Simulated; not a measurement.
# SnGeTe2: the cost of one run

The runs shown are made with an electronic-structure code. PAW datasets, plane waves, zero pressure. (Calculated; spin-unpolarised; the phase may be known or hypothetical.)

### Step 1. The system as given

The symmetry is Pm (No. 6, monoclinic); a = 4.517 Å, b = 4.298 Å, c = 6.235 Å, β = 93.9° in the conventional setting, 30.18 Å³ an atom. Sn has 3 Te at 2.89 Å; Te has 2 Ge at 2.89 Å and 1 Sn at 2.89 Å; Ge has 3 Te at 2.89 Å; Te has 2 Sn at 2.89 Å and 1 Ge at 2.89 Å.

As a file:

```xyz
4
Lattice="4.5168 0.0000 0.0000 0.0000 4.2975 0.0000 -0.4280 0.0000 6.2199" Properties=species:S:1:pos:R:3 pbc="T T T"
Sn    4.4433    0.0000    0.0484
Te    0.0583    0.0000    2.9310
Ge    1.9708    2.1488    3.1583
Te    2.1027    2.1488    6.0409
```

### Step 2. Relaxing with PBE

input.yaml reads:

```yaml
crystal:
  lattice:
    - [4.51684765, 0.0, 0.0]
    - [0.0, 4.29751963, 0.0]
    - [-0.42800596, 0.0, 6.2199195]
  atoms:
    - { symbol: Sn, position: [0.98444638, 0.0, 0.00777681] }
    - { symbol: Te, position: [0.05755362, 0.0, 0.47122319] }
    - { symbol: Ge, position: [0.48444638, 0.5, 0.50777681] }
    - { symbol: Te, position: [0.55755362, 0.5, 0.97122319] }
kpoints:
  mp_grid: { grid: [6, 6, 4] }
hamiltonian:
  xc: pbe
scf:
  occupations: { method: fermi_dirac, width: 0.02 }
relax:
  f_tol: 0.005
  cell: {}
output:
  write_density: true
  write_potential: true
  elf: true
  volumetric_format: npy
```

Launch:

```console
$ dft run input.yaml --threads 2 --pin off --max-ram 29491MiB --backend cpu --events-out ev --progress --plain --runs-dir out
```

Q: Estimate wall time and peak memory on 2 threads of AMD EPYC 7R13 (Zen 3), shared host.

About 55 s, with a peak of 0.55 GiB.
